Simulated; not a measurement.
# Single run: CuF2

Run with:

```bash
dft run input.yaml --threads 1 --pin off --max-ram 2560MiB --backend cpu --events-out ev --progress --plain --runs-dir out
```

The input file (plane waves):

```yaml
crystal:
  lattice:
    - [4.80282848, 0.0, 0.0]
    - [0.0, 4.80282848, 0.0]
    - [0.0, 0.0, 3.15714736]
  atoms:
    - { symbol: Cu, position: [0.0, 0.0, 0.0], spin: -0.7 }
    - { symbol: Cu, position: [0.5, 0.5, 0.5], spin: -0.7 }
    - { symbol: F, position: [0.304, 0.304, 0.0] }
    - { symbol: F, position: [0.696, 0.696, 0.0] }
    - { symbol: F, position: [0.804, 0.196, 0.5] }
    - { symbol: F, position: [0.196, 0.804, 0.5] }
  symmetry: { detect: false }
kpoints:
  mp_grid: { grid: [5, 5, 8], shift: [0, 0, 0] }
magnetization:
  spin_polarized: true
scf:
  occupations: { method: fermi_dirac }
hamiltonian:
  pseudopotentials: { kind: paw }
  xc: pbe
basis:
  ecutwfc: 420
output:
  forces: true
  stress: true
  eigenvalues: true
  write_density: true
  write_potential: true
  elf: true
  volumetric_format: npy
```

Origin of the cell: a known structure type with other elements, at an estimated volume, so it need not be a known compound.

The smearing width isn't typed, so it takes its default of 0.1 eV.

Output (shortened):

```
SCF iter   1: F=—  HF=-16490.064594 eV  Δρ=1.87e-1  dr2=4.31e1  dr2_m=1.96e0  M=-0.350 μB ∫|m|=0.364 μB  defer=51
SCF iter   2: F=—  HF=-16481.608488 eV  Δρ=4.07e-2  dr2=1.76e0  dr2_m=2.02e-1  M=-0.897 μB ∫|m|=0.903 μB  defer=550
SCF iter   3: F=—  HF=-16481.150365 eV  Δρ=2.17e-2  dr2=5.98e-1  dr2_m=4.46e-2  M=-1.069 μB ∫|m|=1.077 μB  defer=530
SCF iter   4: F=—  HF=-16481.288236 eV  Δρ=1.81e-2  dr2=1.39e-1  dr2_m=9.63e-2  M=-1.374 μB ∫|m|=1.388 μB  defer=514
SCF iter   5: F=—  HF=-16481.468917 eV  Δρ=2.10e-2  dr2=1.09e-1  dr2_m=1.59e-1  M=-1.659 μB ∫|m|=1.678 μB  defer=514
SCF iter   6: F=—  HF=-16481.772268 eV  Δρ=7.63e-2  dr2=4.09e0  dr2_m=8.98e-1  M=-1.929 μB ∫|m|=1.969 μB  defer=514  recentre
SCF iter   7: F=—  HF=-16481.550973 eV  Δρ=1.30e-2  dr2=6.39e-2  dr2_m=7.06e-2  M=-1.837 μB ∫|m|=1.862 μB  defer=514
SCF iter   8: F=—  HF=-16481.674133 eV  Δρ=8.92e-3  dr2=4.49e-2  dr2_m=3.18e-2  M=-1.994 μB ∫|m|=2.065 μB  defer=514
SCF iter   9: F=—  HF=-16481.687620 eV  Δρ=1.34e-2  dr2=6.61e-3  dr2_m=1.09e-1  M=-1.999 μB ∫|m|=2.087 μB  defer=514
SCF iter  10: F=—  HF=-16481.702654 eV  Δρ=4.88e-3  dr2=1.10e-3  dr2_m=1.43e-2  M=-1.996 μB ∫|m|=2.067 μB  defer=512
[… 2 lines left out …]
SCF iter  13: F=—  HF=-16481.705905 eV  Δρ=6.30e-4  dr2=3.31e-4  dr2_m=5.42e-5  M=-1.993 μB ∫|m|=2.056 μB  defer=512
SCF iter  14: F=—  HF=-16481.705877 eV  Δρ=4.03e-4  dr2=1.16e-4  dr2_m=3.20e-5  M=-1.993 μB ∫|m|=2.056 μB  defer=512
SCF iter  15: F=—  HF=-16481.705880 eV  Δρ=5.70e-4  dr2=2.17e-4  dr2_m=5.42e-5  M=-1.993 μB ∫|m|=2.056 μB  defer=512
SCF iter  16: F=—  HF=-16481.705878 eV  Δρ=2.96e-4  dr2=5.87e-5  dr2_m=1.48e-5  M=-1.993 μB ∫|m|=2.056 μB  defer=512
SCF iter  17: F=—  HF=-16481.705846 eV  Δρ=2.11e-4  dr2=3.10e-5  dr2_m=7.08e-6  M=-1.993 μB ∫|m|=2.056 μB  defer=512
SCF iter  18: F=—  HF=-16481.705845 eV  Δρ=1.83e-5  dr2=2.86e-7  dr2_m=3.91e-8  M=-1.993 μB ∫|m|=2.056 μB  defer=512
SCF iter  19: F=—  HF=-16481.705845 eV  Δρ=1.57e-5  dr2=1.87e-7  dr2_m=3.77e-8  M=-1.993 μB ∫|m|=2.056 μB
SCF iter  20: F=—  HF=-16481.705845 eV  Δρ=2.54e-5  dr2=4.76e-7  dr2_m=9.63e-8  M=-1.993 μB ∫|m|=2.056 μB  recentre
SCF iter  21: F=—  HF=-16481.705845 eV  Δρ=3.38e-5  dr2=8.22e-7  dr2_m=1.75e-7  M=-1.993 μB ∫|m|=2.056 μB
SCF iter  22: F=-16481.705845 eV  HF=-16481.705845 eV  Δρ=3.17e-6  dr2=7.81e-9  dr2_m=1.45e-9  M=-1.993 μB ∫|m|=2.056 μB
SCF 1 converged in 22 iterations: F = -16481.705845 eV  dr2 = 7.81e-9
SCF converged after 22 iterations
Magnetization: -1.9932 μB (32.0034 up, 33.9966 down)
Absolute magnetization: 2.0519 μB (∫|ρ↑−ρ↓|, with the PAW one-centre terms)
Spin contamination: 0.0018 ħ² per cell (⟨S²⟩ above its minimum at these occupations)
Per-site moments (μB) at R_I (Å): [(-0.733815, 0.851745), (-0.733848, 0.851745), (-0.131539, 0.851745), (-0.131539, 0.851745), (-0.131538, 0.851745), (-0.131538, 0.851745)]
Free energy (F): -16481.705845 eV
Harris-Foulkes:  -16481.705845 eV  (|F-HF|=7.06e-9)
Internal energy: -16481.610979 eV  (E = F + TS)
E sigma→0 (E₀):  -16481.658412 eV
Entropy (-TS):   -0.094866 eV (-15.811 meV/atom)
Fermi energy:    5.514583 eV
--- Per-component energies (eV) ---
  E_band       = -1228.643338
  E_kinetic    = 1409.235225
  E_local      = -12883.312156  (includes V_loc(G=0)·N_el)
  E_nonlocal   = 1081.286774
  E_hartree    = 5481.070815
  E_xc         = -490.777484
  E_vxc        = -630.058869  (∫ρ·V_xc dr)
  E_paw        = -4128.536586  (= ΣΔE_a)
  E_vpaw       = -1167.945159  (= ΣTr[D̂ρ^β])
  E_aug_tail   = 0.008614  (compensation charges beyond the density's cutoff)
  E_ewald      = -6950.586181
  E_smearing   = -0.094866  (= −TS)
  Σ components = -16481.705845   (vs F -16481.705845, Δ=0.00e0)
--- Forces (eV/Å), atoms counted from 1 ---
  atom   1  Cu     0.000000     0.000000     0.000000
  atom   2  Cu    -0.000000     0.000000    -0.000000
  atom   3  F      0.063750     0.063750     0.000000
  atom   4  F     -0.063750    -0.063750    -0.000000
  atom   5  F      0.063672    -0.063672     0.000000
  atom   6  F     -0.063672     0.063672     0.000000
  max |Σ_I F_I| component: 4.84e-8 eV/Å
--- Stress (GPa, compression-positive) ---
       -2.566623       0.000057      -0.000000
        0.000057      -2.566623      -0.000000
       -0.000000      -0.000000      -2.893759
  P = ⅓ Tr σ = -2.6757 GPa (-26.757 kbar)
```

Caveats: one start, so the magnetic state may not be the lowest.

Time: 2.4 min on 1 thread of Arm Neoverse V2, with other jobs on the host, peak memory 0.6 GiB, from the program's own first density.
